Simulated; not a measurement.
## Calculated with an electronic-structure code: Li2HfF6, settings compared

Input:

```yaml
crystal:
  lattice:
    - [2.5210004, 4.24145314, 0.01966831]
    - [-2.47572392, 4.21531226, 0.0599589]
    - [-0.0376181, 0.0429246, 4.42942031]
  atoms:
    - { symbol: Hf, position: [0.986927, 0.01417, 0.014461] }
    - { symbol: Li, position: [0.340252, 0.328028, 0.507376] }
    - { symbol: Li, position: [0.670142, 0.668184, 0.497841] }
    - { symbol: F, position: [0.022471, 0.314344, 0.240384] }
    - { symbol: F, position: [0.667302, 0.001441, 0.238969] }
    - { symbol: F, position: [0.343916, 0.667517, 0.253011] }
    - { symbol: F, position: [0.681192, 0.332868, 0.719002] }
    - { symbol: F, position: [0.304728, 0.99447, 0.734108] }
    - { symbol: F, position: [0.013688, 0.684524, 0.736049] }
kpoints:
  mp_grid: { grid: [4, 4, 4], shift: [0.0, 0.0, 0.5] }
magnetization:
  spin_polarized: false
scf:
  occupations: { method: fermi_dirac }
hamiltonian:
  pseudopotentials: { kind: paw }
  xc: pbesol
basis:
  ecutwfc: 420
output:
  forces: true
  stress: true
  eigenvalues: true
```

The command:

```bash
dft run input.yaml --threads 1 --pin off --max-ram 2560MiB --backend cpu --events-out ev --progress --plain --runs-dir out
```

Origin of the cell: a known structure type with other elements, at an estimated volume, so it need not be a known compound.

The smearing width isn't typed, so it takes its default of 0.1 eV.

Output of this run (shortened):

```
SCF iter   1: F=—  HF=-20820.364911 eV  Δρ=1.62e-2  dr2=1.61e-1  defer=18
SCF iter   2: F=—  HF=-20820.318915 eV  Δρ=2.45e-3  dr2=1.77e-3  defer=115
SCF iter   3: F=—  HF=-20820.318596 eV  Δρ=9.90e-4  dr2=5.16e-4  defer=115
SCF iter   4: F=—  HF=-20820.318667 eV  Δρ=4.94e-4  dr2=1.41e-4  defer=115
SCF iter   5: F=—  HF=-20820.318682 eV  Δρ=1.22e-4  dr2=1.12e-5  defer=115
SCF iter   6: F=—  HF=-20820.318703 eV  Δρ=4.21e-5  dr2=1.05e-6  defer=115
SCF iter   7: F=—  HF=-20820.318703 eV  Δρ=1.60e-5  dr2=1.57e-7
SCF iter   8: F=-20820.318703 eV  HF=-20820.318703 eV  Δρ=3.75e-6  dr2=1.40e-8
SCF 1 converged in 8 iterations: F = -20820.318703 eV  dr2 = 1.40e-8
SCF converged after 8 iterations
Free energy (F): -20820.318703 eV
Harris-Foulkes:  -20820.318703 eV  (|F-HF|=9.24e-10)
Internal energy: -20820.318703 eV  (E = F + TS)
E sigma→0 (E₀):  -20820.318703 eV
Fermi energy:    7.808994 eV
--- Per-component energies (eV) ---
  E_band       = -567.224364
  E_kinetic    = 1709.010214
  E_local      = -10695.763819  (includes V_loc(G=0)·N_el)
  E_nonlocal   = -857.955646
  E_hartree    = 4591.073084
  E_xc         = -791.999042
  E_vxc        = -903.655187  (∫ρ·V_xc dr)
  E_paw        = -8010.948756  (= ΣΔE_a)
  E_vpaw       = 998.975443  (= ΣTr[D̂ρ^β])
  E_aug_tail   = 0.012433  (compensation charges beyond the density's cutoff)
  E_ewald      = -6765.252920
  E_core_change = 1.505747  (= ΣΔE_core)
  E_smearing   = -0.000000  (= −TS)
  Σ components = -20820.318703   (vs F -20820.318703, Δ=0.00e0)
--- Forces (eV/Å), atoms counted from 1 ---
  atom   1  Hf     1.940726    -0.291251    -1.969313
  atom   2  Li    -0.198071     0.087097     0.070713
  atom   3  Li    -0.123701    -0.004901     0.109132
  atom   4  F     -1.188579     1.985223     1.385976
  atom   5  F     -0.975963    -1.869893     1.375019
  atom   6  F     -0.164854    -0.184471    -0.244156
  atom   7  F      0.029505    -0.203283     0.271809
  atom   8  F      0.570104     1.391972    -0.701336
  atom   9  F      0.110826    -0.910500    -0.297833
  max |Σ_I F_I| component: 1.16e-5 eV/Å
--- Stress (GPa, compression-positive) ---
        4.854271       0.396751      -4.495622
        0.396751      15.656140      -1.511245
       -4.495625      -1.511244      11.440422
  P = ⅓ Tr σ = 10.6503 GPa (106.503 kbar)
```

The same input was run again with these changes:

1. `magnetization` { spin_polarized: false } → { spin_polarized: true } (starts: small); typed moments: Hf1 0.2, Li2 0.2, Li3 0.2, F4 0.2, F5 0.2, F6 0.2, F7 0.2, F8 0.2, F9 0.2
2. `basis.ecutwfc` 420 → "40.4 Ry"; `scf.occupations.method` fermi_dirac → tetrahedron
3. `crystal.symmetry` default → { detect: false }; `hamiltonian.xc` pbesol → r2scan; `scf.mixing.preconditioner` default → resta
4. `kpoints.mp_grid.grid` [4, 4, 4] → [4, 3, 5]; `scf.max_iter` default → 75

```
 run        end  SCF iterations  P (GPa)  max force component (eV/Å)  moment (μB)  ΔE(σ→0) (meV/atom)
base  converged               8    10.65                       1.985            –                   0
   1  converged              13    10.65                       1.985         0.00                0.00
   2  converged               8    10.62                       1.975            –               -4.00
   3  converged               7    10.63                       2.104            –                   –
   4  converged               8    10.65                       1.985            –               -0.02
```

Energies are compared only where functional, datasets, charge and starting cell are the same.

Caveats of the base run: no spin-orbit coupling, though heavy elements are present.

Run 1: a starting moment was lost.
Run 2: forces and stress under tetrahedra may miss the slope of the energy.
Run 3: the cutoff lies below the datasets' advice.

Time of the base run: 13 s on 1 thread of Arm Neoverse V2 (shared host), peak memory 0.38 GiB, from the program's own first density.
